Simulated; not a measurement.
# Forms of Si5P: one energy to predict

Method: DFT PBE, scalar-relativistic, plane waves, PAW. All cells share a 420 eV cutoff and Γ-centred k meshes spaced at most about 0.3 Å⁻¹ (about 0.25 or finer for metals, 2π included). No spin polarisation.

All energies are static (0 K, no zero-point motion). Rows are sorted by volume; energies count from the lowest form computed. Coordination counts Si atoms around P (those within 1.25 times the shortest such distance or 1.15 times the sum of covalent radii, 1.27 where that leaves under three; a plus sign parts nearer from farther groups; the shortest distance is added where it exceeds 1.18 times the sum of covalent radii). The table shows 6 of 7 forms computed.

```tsv
row	form	source	atoms	coordination	V (Å³/atom)	gap on mesh (eV)	ΔE (meV/atom)
1	P6/mmm	invented	6	P 2+12 from 2.6 Å	14.7	0	401
2	F-43m	invented	6	P 16 from 3.0 Å	15.3	0	?
3	P-6m2	invented	6	P 6	16.0	0	219
4	P6/mmm	invented	6	P 6+12 from 2.8 Å	16.0	0	537
5	Cmmm	invented	6	P 6	17.9	0	222
6	Amm2	invented	6	P 4	21.2	0	0
```

The cell of row 2:

```
Si P
1.0
     0.00000    3.57944    3.57944
     3.57944    0.00000    3.57944
     3.57944    3.57944    0.00000
Si P
5 1
Direct
  0.75000 0.75000 0.75000
  0.37485 0.87545 0.37485
  0.37485 0.37485 0.87545
  0.37485 0.37485 0.37485
  0.87545 0.37485 0.37485
  0.00000 0.00000 0.00000
```

Task: Estimate the missing energy, and say where the row ranks.

Result: 0.55 eV/atom, which puts it above row 4, the highest in the table. Counting Si atoms around P, row 2 has P 16 from 3.0 Å and the lowest form (row 6) has P 4. Row 2 holds Si–Si bonds in all directions (shortest 2.53 Å); the lowest form (row 6) holds Si–Si nets (shortest 2.33 Å).

An observed structure of this formula, if there is one, may be missing.

The k mesh leaves some 4 meV/atom of noise in the energy of each metallic cell. Even the lowest of the cells shown lies +0.13 eV/atom against the elements. Cells relaxed within their symmetry can be saddle points. Some types were kept out of the candidates beforehand, so the set may lack a known form.

The energies follow the crowding around phosphorus: the fourfold form is lowest, the two sixfold forms lie close together above it, and the forms with larger shells are highest. Only row 4 breaks the order, falling slightly below row 2 despite its larger total count, and that gap is too small to carry weight. Volume alone is a poorer guide, since rows 3 and 4 share 16.0 Å³/atom yet differ widely in energy.

Silicon and phosphorus gain most from a few short, directional sp bonds. In row 2 the 16 contacts begin at 3.0 Å, well beyond a normal Si–P single bond, and the shortest Si–Si distance is also stretched, so dense packing probably costs more covalent bonding than it returns.

The zero gaps say little about bonding: each six-atom cell holds an odd number of valence electrons, which without spin polarisation forces a partly filled band. Larger cells could pair that electron, for instance through threefold phosphorus with a lone pair, a route these cells don't test.
